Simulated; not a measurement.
# One input, then a changed one: CrIr3

First run: DFT, PBE, norm-conserving pseudopotentials, the program's default files, scalar-relativistic.

Command: `dft run input.yaml --threads 2 --pin off --max-ram 6144MiB --backend cpu --events-out ev --progress --plain --runs-dir out` It took 40 s on 2 threads of AMD EPYC 7R32 (Zen 2) (shared host), peak memory 1 GiB.

```yaml
crystal:
  lattice:
    - [3.8192534109, 0.0, 0.0]
    - [0.0, 3.8192534109, 0.0]
    - [0.0, 0.0, 3.8192534109]
  atoms:
    - { symbol: Cr, position: [0.0, 0.0, 0.0], spin: -3.0 }
    - { symbol: Ir, position: [0.0, 0.5, 0.5], spin: 1.0 }
    - { symbol: Ir, position: [0.5, 0.5, 0.0], spin: 1.0 }
    - { symbol: Ir, position: [0.5, 0.0, 0.5], spin: 1.0 }
magnetization:
  spin_polarized: true
kpoints:
  mp_grid: { grid: [10, 10, 10] }
scf:
  occupations: { method: fermi_dirac, width: 0.05 }
hamiltonian:
  xc: pbe
  pseudopotentials: { kind: nc }
output:
  forces: true
  stress: true
  eigenvalues: true
```

The cell comes from a relaxation on PAW files under the same functional, begun from a database entry that needn't be the ground state.

It converges in 15 SCF iterations at a pressure of 0.10 GPa, cell moment 1.16 μB, cutoff 1279 eV.

The input is then changed:

```diff
   pseudopotentials: { kind: nc }
+  dispersion: d3bjatm
 output:
```

Q: What does the second run give?

A: It converges in 15 SCF iterations at a pressure of -5.86 GPa, cell moment 1.16 μB, cutoff 1279 eV. Results part of its log:
```
SCF 1 converged in 15 iterations: F = -13366.858161 eV  dr2 = 4.82e-10
SCF converged after 15 iterations
an eigenvalue changed by more than its tolerance at an iteration that met the thresholds in force, so the SCF went on 1 time: the last check found none over its tolerance
Magnetization: -1.1607 μB (31.9196 up, 33.0804 down)
Absolute magnetization: 2.4230 μB (∫|ρ↑−ρ↓|)
Spin contamination: 0.3047 ħ² per cell (⟨S²⟩ above its minimum at these occupations)
Per-site moments (μB) at R_I (Å): [(-1.7055556423702525, 1.1140057441908622), (0.18873098308784295, 1.1140057441908622), (0.188730983087843, 1.1140057441908622), (0.18873098308784325, 1.1140057441908622)]
Free energy (F): -13366.858161 eV
Harris-Foulkes:  -13366.858161 eV  (|F-HF|=1.67e-10)
Internal energy: -13366.837476 eV  (E = F + TS)
E sigma→0 (E₀):  -13366.847818 eV
Entropy (-TS):   -0.020685 eV (-5.171 meV/atom)
Fermi energy:    23.544979 eV
[... lines left out ...]
  atom   3  Ir     0.00000000    -0.00000000     0.00000000
  atom   4  Ir    -0.00000000    -0.00000000     0.00000000
  max |Σ_I F_I| component: 7.78e-29 eV/Å
--- Stress (GPa, compression-positive) ---
       -5.862549       0.000000      -0.000000
        0.000000      -5.862549       0.000000
        0.000000       0.000000      -5.862549
  P = ⅓ Tr σ = -5.8625 GPa (-58.625 kbar)
--- Band table (eV; the first three rows and the last of 112) ---
  k-point 0 ↑: bands = ["-69.0833", "-69.0123", "-69.0123", "-47.5080", "-26.1701", "-26.1701", "-26.1701", "-25.7989", "-25.7989", "-25.7989", "-25.6123", "-25.6123", "-25.6123", "-18.8250", "-18.8250", "-18.8250", "13.3705", "16.1012", "17.0097", "17.0097", "17.1511", "17.1511", "17.1511", "20.8902", "20.8902", "20.8902", "23.2038", "23.2038", "24.8257", "25.4105", "25.4105", "25.4105", "25.6680", "25.6680", "25.7529", "25.7529", "25.7529", "25.9308", "25.9308", "25.9308", "33.9785", "33.9785", "35.3842"]
  k-point 1 ↑: bands = ["-69.0817", "-69.0139", "-69.0123", "-47.5080", "-26.1623", "-26.1623", "-26.1573", "-25.8012", "-25.8012", "-25.7996", "-25.6268", "-25.6180", "-25.6180", "-18.8267", "-18.8256", "-18.8256", "13.5138", "16.2002", "17.0529", "17.1355", "17.2043", "17.2441", "17.2441", "20.7912", "20.9318", "20.9318", "23.0564", "23.2291", "24.2862", "24.2862", "24.6615", "25.1400", "25.4110", "25.5714", "25.5714", "25.5820", "25.6045", "25.9309", "27.1244", "27.1244", "33.7655", "34.0232", "35.4891"]
  k-point 2 ↑: bands = ["-69.0773", "-69.0183", "-69.0123", "-47.5081", "-26.1406", "-26.1406", "-26.1197", "-25.8087", "-25.8087", "-25.8016", "-25.6686", "-25.6328", "-25.6328", "-18.8309", "-18.8269", "-18.8269", "13.9301", "16.4790", "17.1620", "17.3571", "17.4988", "17.5200", "17.5200", "20.5214", "21.0295", "21.0295", "22.6360", "23.0616", "23.0616", "23.2895", "23.8413", "24.1776", "25.1098", "25.1098", "25.2604", "25.4123", "25.4542", "25.9312", "28.5734", "28.5734", "33.2975", "33.7225", "35.3377"]
  k-point 55 ↓: bands = ["-68.9370", "-68.9370", "-68.9370", "-49.1725", "-26.2495", "-25.9748", "-25.9748", "-25.9748", "-25.5320", "-25.5320", "-25.4839", "-25.4839", "-25.4839", "-20.5178", "-20.5178", "-20.5178", "16.3912", "16.3912", "16.3912", "16.6423", "19.9448", "19.9448", "19.9448", "20.6155", "20.6155", "20.6155", "21.0927", "21.0927", "23.1902", "23.1902", "23.1902", "23.2218", "24.5633", "24.5633", "24.5907", "24.5907", "24.5907", "24.9296", "24.9296", "24.9296", "30.6626", "30.6626", "30.6626"]
```
